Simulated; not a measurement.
Computed with an electronic-structure code, DFT PBE, scalar-relativistic, plane waves, PAW, and for the lanthanide a 4f-in-core norm-conserving potential. All cells share a 660 eV cutoff and Γ-centred k meshes spaced at most about 0.3 Å⁻¹ (about 0.25 or finer for metals, 2π included). No spin polarisation in the final relaxations.

All energies are static (0 K, no zero-point motion).

Compare these two cells of PrAgC, each relaxed at this level.

1.

```cif
data_structure
_symmetry_space_group_name_H-M 'P-6m2'
_symmetry_Int_Tables_number 187
_cell_length_a 3.9882
_cell_length_b 3.9882
_cell_length_c 3.9520
_cell_angle_alpha 90.000
_cell_angle_beta 90.000
_cell_angle_gamma 120.000
_cell_volume 54.44
loop_
_atom_site_label
_atom_site_type_symbol
_atom_site_symmetry_multiplicity
_atom_site_Wyckoff_symbol
_atom_site_fract_x
_atom_site_fract_y
_atom_site_fract_z
_atom_site_occupancy
Pr1 Pr 1 a 0.00000 0.00000 0.00000 1
Ag1 Ag 1 f 0.66667 0.33333 0.50000 1
C1 C 1 d 0.33333 0.66667 0.50000 1
```

2.

```cif
data_structure
_symmetry_space_group_name_H-M 'P6_3/mmc'
_symmetry_Int_Tables_number 194
_cell_length_a 4.7434
_cell_length_b 4.7434
_cell_length_c 5.6558
_cell_angle_alpha 90.000
_cell_angle_beta 90.000
_cell_angle_gamma 120.000
_cell_volume 110.21
loop_
_atom_site_label
_atom_site_type_symbol
_atom_site_symmetry_multiplicity
_atom_site_Wyckoff_symbol
_atom_site_fract_x
_atom_site_fract_y
_atom_site_fract_z
_atom_site_occupancy
Pr1 Pr 2 d 0.33333 0.66667 0.75000 1
Ag1 Ag 2 a 0.00000 0.00000 0.00000 1
C1 C 2 c 0.66667 0.33333 0.75000 1
```

Question: Which form is favoured at zero pressure, and by what margin per atom?

Answer: Cell 1 is lower, by 17 meV/atom. Cell 1 has space group P-6m2 (No. 187), 18.1 Å³/atom and no gap on its mesh; cell 2 has space group P6_3/mmc (No. 194), 18.4 Å³/atom and no gap. Counting C atoms around Ag and Pr (those within 1.25 times the shortest such distance or 1.15 times the sum of covalent radii, 1.27 where that leaves under three; the shortest distance is added where it exceeds 1.18 times the sum of covalent radii), cell 1 has Pr 6, Ag 3 and cell 2 has Pr 5, Ag 6 from 3.1 Å. Even the lower one lies +0.49 eV/atom against the reference forms of the elements (uncorrected), so neither is stable at this level. Both come from invented guesses. A third cell relaxed alike, in P4/mmm, lies 269 meV/atom below the lower of the two.

Cells relaxed within their symmetry can be saddle points.

The lanthanide is trivalent by construction, without f bands, f moments or other valences.

Run times: 3 of the runs behind this (PBE cell relaxation; inputs of 3 to 6 atoms) took 2.1 to 2.6 min of wall time each, on one thread of Arm Neoverse V1. Launch command: `dft run input.yaml --threads 1 --pin off --max-ram 2560MiB --backend cpu --events-out ev --progress --plain --runs-dir out`. The hosts were shared with other jobs. The program was a development build.
